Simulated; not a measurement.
The calculation used an electronic-structure code, DFT PBE, scalar-relativistic, plane waves, PAW. All cells share a 420 eV cutoff and Γ-centred k meshes spaced at most about 0.3 Å⁻¹ (about 0.25 or finer for metals, 2π included). No spin polarisation.

Temperature and zero-point effects are left out.

Compare these two cells of Si3S2, each relaxed at this level.

A.

Space group P-3m1 (No. 164). a = 3.454 Å, b = 3.454 Å, c = 10.131 Å, α = 90.00°, β = 90.00°, γ = 120.00°
| atom | site | symmetry | x | y | z |
| --- | --- | --- | --- | --- | --- |
| Si | 2d | 3m. | 0.6667 | 0.3333 | 0.4467 |
| Si | 1a | -3m. | 0.0000 | 0.0000 | 0.0000 |
| S | 2d | 3m. | 0.6667 | 0.3333 | 0.8727 |

B.

Space group I4/mmm (No. 139). a = 4.848 Å, b = 4.848 Å, c = 7.329 Å, α = 90.00°, β = 90.00°, γ = 90.00°
| atom | site | symmetry | x | y | z |
| --- | --- | --- | --- | --- | --- |
| Si | 4e | 4mm | 0.5000 | 0.5000 | 0.1682 |
| Si | 2a | 4/mmm | 0.0000 | 0.0000 | 0.0000 |
| S | 4d | -4m2 | 0.0000 | 0.5000 | 0.2500 |

Question: Which form is favoured at zero pressure, and by what margin per atom?

Answer: A is lower, by 250 meV/atom. A has space group P-3m1 (No. 164), 20.9 Å³/atom and no gap on its mesh; B has space group I4/mmm (No. 139), 17.2 Å³/atom and no gap. Counting S atoms around Si (those within 1.25 times the shortest such distance or 1.15 times the sum of covalent radii; a plus sign parts nearer from farther groups; the shortest distance is added where it is long for a bond; a slash parts the counts of unlike sites), A has Si 3+1 from 3.8 Å/6 and B has Si 4/8 from 3.0 Å. A holds Si–Si nets (shortest 2.27 Å); B holds Si–Si chains (shortest 2.43 Å). Even the lower one lies +0.08 eV/atom against the reference forms of the elements (uncorrected), so neither is stable at this level. Both come from invented guesses. The lowest form computed isn't among them: it has space group P-1 (No. 2), 19.2 Å³/atom and lies 119 meV/atom below the best shown.

Weakly bound directions are ill-defined at this level, which has no dispersion term (P-3m1), and this can change margins and order among such cells. Cells relaxed within their symmetry can be saddle points. Some structure types and database cells were kept out of the candidates from the start, so a known form may be missing.
